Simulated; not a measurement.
input.yaml

```yaml
crystal:
  lattice:
    - [-1.571637282, 1.571637282, 1.571637282]
    - [1.571637282, -1.571637282, 1.571637282]
    - [1.571637282, 1.571637282, -1.571637282]
  atoms:
    - { symbol: V, position: [0.0, 0.0, 0.0] }
hamiltonian:
  xc: blyp
  pseudopotentials:
    kind: paw
    paw:
      V: "pseudopotentials/V.paw"
basis:
  ecutwfc: 420
  fft_grid_basis: typed
kpoints:
  mp_grid: { grid: [24, 24, 24], shift: [0, 0, 0] }
magnetization:
  spin_polarized: false
scf:
  occupations: { method: fermi_dirac, width: 0.1 }
output:
  stress: true
```

Terminal output

```
Engine: dft, x86_64-unknown-linux-gnu
Pseudopotentials: kind: paw
Pseudopotential: V, paw, valence charge 13, recommended cutoff 420 eV (normal) 
Functional definition: BLYP
  parameter beta = 0.0042
  parameter a = 0.04918
  parameter b = 0.132
  parameter c = 0.2533
  parameter d = 0.349
  exchange = b88_x(beta = beta)
  correlation = lyp_c(a = a, b = b, c = c, d = d)
Crystal: 1 atoms, lattice volume = 15.528 Å³
Basis set: ecut = 420 eV, 321 PW (Γ), exchange–correlation on 40×40×40 points (8 copies of the dense FFT grid, shifted against one another)
Bands: 11, of which v1, the nominal top of the filled ones, is band 7 counted from 1 (6 counted from 0)
Symmetry: 48 space group operations
Space group: Im-3m (ITA 229), of the structure as read, at distance tolerance 2.5e-5 Å
k-points: 413 of 13824
Non-local potential: V, projectors of the file, l = 0: 3, l = 1: 2, l = 2: 3, l = 3: 1
PAW form: soft (Blöchl's): semilocal exchange-correlation on the pseudo side does not see the compensation charge
PAW frozen core: V, regenerated for the run's functional, and the local potential with it (the file was generated under x = pbe(κ = 0.804, μ = 0.2195149727645171), c = pbe(β = 0.06672455060314922))
PAW one-centre angular grid: V, 590 points (default); XC on 64 Gauss nodes
Initial density: superposition of atomic densities (neutral atoms: chi_scale 0, normalization atom), corrected by the library's trained network
Initial wavefunctions: pseudopotential atomic-orbital guess
Functional: x = b88, c = lyp
SCF iter   1: F=—  HF=-2918.886083 eV  |F-HF|=—  |Δ(HF+E_count)|=         —  Δρ=2.08e-2  dr2=6.46e-2  ethr=1.77e-3  ⟨swp⟩=4.1  Hψ=22517  notcnv=0
SCF iter   2: F=—  HF=-2918.870883 eV  |F-HF|=—  |Δ(HF+E_count)|=   1.52e-2  Δρ=5.44e-3  dr2=4.79e-3  ethr=4.97e-4  ⟨swp⟩=2.0  Hψ=9485  notcnv=0
SCF iter   3: F=—  HF=-2918.870135 eV  |F-HF|=—  |Δ(HF+E_count)|=   7.47e-4  Δρ=8.85e-4  dr2=9.49e-5  ethr=3.69e-5  ⟨swp⟩=2.1  Hψ=5192  notcnv=0
SCF iter   4: F=—  HF=-2918.870171 eV  |F-HF|=—  |Δ(HF+E_count)|=   3.51e-5  Δρ=6.34e-5  dr2=1.43e-7  ethr=7.30e-7  ⟨swp⟩=2.3  Hψ=7032  notcnv=0
iter 5 did not close the SCF: its close was put off for the readings that it lacked (scf_convergence_deferred on its scf_iter line)
SCF iter   5: F=-2918.870171 eV  HF=-2918.870171 eV  |F-HF|=4.41e-10  |Δ(HF+E_count)|=   3.06e-7  Δρ=4.64e-6  dr2=1.22e-9  ethr=1.10e-9  ⟨swp⟩=2.3  Hψ=6636  notcnv=0
SCF iter   6: F=-2918.870171 eV  HF=-2918.870171 eV  |F-HF|=3.18e-11  |Δ(HF+E_count)|=  7.52e-10  Δρ=6.00e-7  dr2=2.14e-11  ethr=9.38e-12  ⟨swp⟩=1.0  Hψ=13170  notcnv=0
SCF 1 converged in 6 iterations: F = -2918.870171 eV  dr2 = 2.14e-11
SCF converged after 6 iterations
Free energy (F): -2918.870171 eV
Harris-Foulkes:  -2918.870171 eV  (|F-HF|=3.18e-11)
Internal energy: -2918.802169 eV  (E = F + TS)
E sigma→0 (E₀):  -2918.836170 eV
Entropy (-TS):   -0.068002 eV (-68.002 meV/atom)
Fermi energy:    14.454984 eV
--- Per-component energies (eV) ---
  E_band       = -171.713395
  E_kinetic    = 333.345652
  E_local      = -997.269652  (includes V_loc(G=0)·N_el)
  E_nonlocal   = -45.260179
  E_hartree    = 447.618452
  E_xc         = -127.314193
  E_vxc        = -160.962100  (∫ρ·V_xc dr)
  E_paw        = -1121.181310  (= ΣΔE_a)
  E_vpaw       = -196.804266  (= ΣTr[D̂ρ^β])
  E_aug_tail   = 0.000241  (compensation charges beyond the density's cutoff)
  E_ewald      = -1408.757062
  E_core_change = 0.015883  (= ΣΔE_core)
  E_smearing   = -0.068002  (= −TS)
  E_closure    = -0.000000  (closes the sum)
  Σ components = -2918.870171   (vs F -2918.870171, Δ=0.00e0)
--- Stress (GPa, compression-positive) ---
      -15.101590      -0.000000       0.000000
        0.000000     -15.101590      -0.000000
        0.000000      -0.000000     -15.101590
  P = ⅓ Tr σ = -15.1016 GPa (-151.016 kbar)
```

The BLYP equation of state behind this took 7.1 s of wall time on one thread (processor not recorded). The program was a development build.
